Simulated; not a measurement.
Method: DFT PBE, scalar-relativistic, plane waves, PAW. Settings: cutoff 420 eV, Γ-centred meshes spaced at most about 0.3 Å⁻¹, and about 0.25 Å⁻¹ or finer for metals (2π included), Gaussian smearing. No spin polarisation.

Temperature and zero-point effects are left out.

Two relaxed structures of Si2Sn5:

A.

```cif
data_structure
_symmetry_space_group_name_H-M 'P4mm'
_symmetry_Int_Tables_number 99
_cell_length_a 4.6205
_cell_length_b 4.6205
_cell_length_c 8.4921
_cell_angle_alpha 90.000
_cell_angle_beta 90.000
_cell_angle_gamma 90.000
_cell_volume 181.30
loop_
_atom_site_label
_atom_site_type_symbol
_atom_site_symmetry_multiplicity
_atom_site_Wyckoff_symbol
_atom_site_fract_x
_atom_site_fract_y
_atom_site_fract_z
_atom_site_occupancy
Si1 Si 1 a 0.00000 0.00000 0.99177 1
Si2 Si 1 b 0.50000 0.50000 0.56697 1
Sn1 Sn 2 c 0.50000 0.00000 0.21844 1
Sn2 Sn 2 c 0.50000 0.00000 0.78740 1
Sn3 Sn 1 a 0.00000 0.00000 0.48872 1
```

B.

```cif
data_structure
_symmetry_space_group_name_H-M 'I4/mmm'
_symmetry_Int_Tables_number 139
_cell_length_a 7.9881
_cell_length_b 7.9881
_cell_length_c 5.5132
_cell_angle_alpha 90.000
_cell_angle_beta 90.000
_cell_angle_gamma 90.000
_cell_volume 351.80
loop_
_atom_site_label
_atom_site_type_symbol
_atom_site_symmetry_multiplicity
_atom_site_Wyckoff_symbol
_atom_site_fract_x
_atom_site_fract_y
_atom_site_fract_z
_atom_site_occupancy
Si1 Si 4 c 0.00000 0.50000 0.00000 1
Sn1 Sn 8 h 0.70177 0.70177 0.00000 1
Sn2 Sn 2 a 0.00000 0.00000 0.00000 1
```

Task: Which would you expect to be lower, and how large is the difference?

Result: B is lower, by 20 meV/atom. A has space group P4mm (No. 99), 25.9 Å³/atom and no gap on its mesh; B has space group I4/mmm (No. 139), 25.1 Å³/atom and no gap. Counting Sn atoms around Si (those within 1.25 times the shortest such distance or 1.15 times the sum of covalent radii, 1.27 where that leaves under three; a plus sign parts nearer from farther groups; the shortest distance is added where it exceeds 1.18 times the sum of covalent radii; a slash parts the counts of unlike sites), A has Si 4+4 from 3.0 Å/8 and B has Si 4. The denser one is the lower, and pressure would at first widen the difference. Even the lower one lies +0.29 eV/atom against the reference forms of the elements (uncorrected), so neither is stable at this level. In A, Si on its first site is surrounded by 8 Sn at 2.89–3.01 Å; Si on its second site has 4 Sn at 2.97 Å, 4 Sn at 3.33 Å and 4 Sn at 3.75 Å; Sn on a site of symmetry 2mm has 2 Si at 3.01 Å, 6 Sn at 3.26–3.27 Å, 1 Sn at 3.66 Å and 2 Si at 3.75 Å; 2 more sites not described. In B, Si is surrounded by 2 Si at 2.76 Å, 4 Sn at 2.88 Å and 10 Sn at 3.98–3.99 Å; Sn on a site of symmetry m2m has 2 Si at 2.88 Å, 2 Sn at 2.96 Å, 3 Sn at 3.22–3.37 Å and 2 Sn at 3.58 Å; Sn on a site of symmetry 4/mmm has 4 Sn at 3.37 Å, 8 Sn at 3.58 Å and 4 Si at 3.99 Å. Both come from invented guesses.

The k mesh leaves some 4 meV/atom of noise in the energy of each metallic cell. Cells relaxed within their symmetry can be saddle points.
